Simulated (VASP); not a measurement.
SnGe: phonons with PBE

SnGe:

```
Sn Ge
1.0
     0.00000    2.88110    2.88110
     2.88110    0.00000    2.88110
     2.88110    2.88110    0.00000
Sn Ge
1 1
Direct
  0.00000 0.00000 0.00000
  0.50000 0.50000 0.50000
```

The cell comes from a database or a generator and needn't be the stable form of this composition.

```
Program                : VASP 6.6.1
Task                   : phonons
Functional             : PBE
Potentials or basis    : VASP PAW PBE potentials, release 64 (Sn_d, Ge_d)
Cutoff                 : 520 eV
k mesh                 : 12 × 12 × 12
Occupations            : fermi-dirac, width 0.15 eV
Spin                   : no spin polarisation
Dipole correction      : no
Further INCAR settings : ALGO = Normal; EDIFF = 1e-08; IBRION = 8; NSW = 1
```

```yaml
Highest_phonon_frequency_at_Γ_LO-TO_splitting_left_out: 131 cm⁻¹
```

Phonon frequencies in cm⁻¹ (negative: imaginary):
| q point | frequencies |
| --- | --- |
| (0.000, 0.000, 0.000) | 0 0 0 131 131 131 |

Wall time 8.4 min on 1 thread of Intel(R) Xeon(R) Platinum 8488C (Sapphire Rapids), with other jobs on the host, peak memory 0.45 GiB.

Caveat: the atoms weren't relaxed first, which shifts response properties.
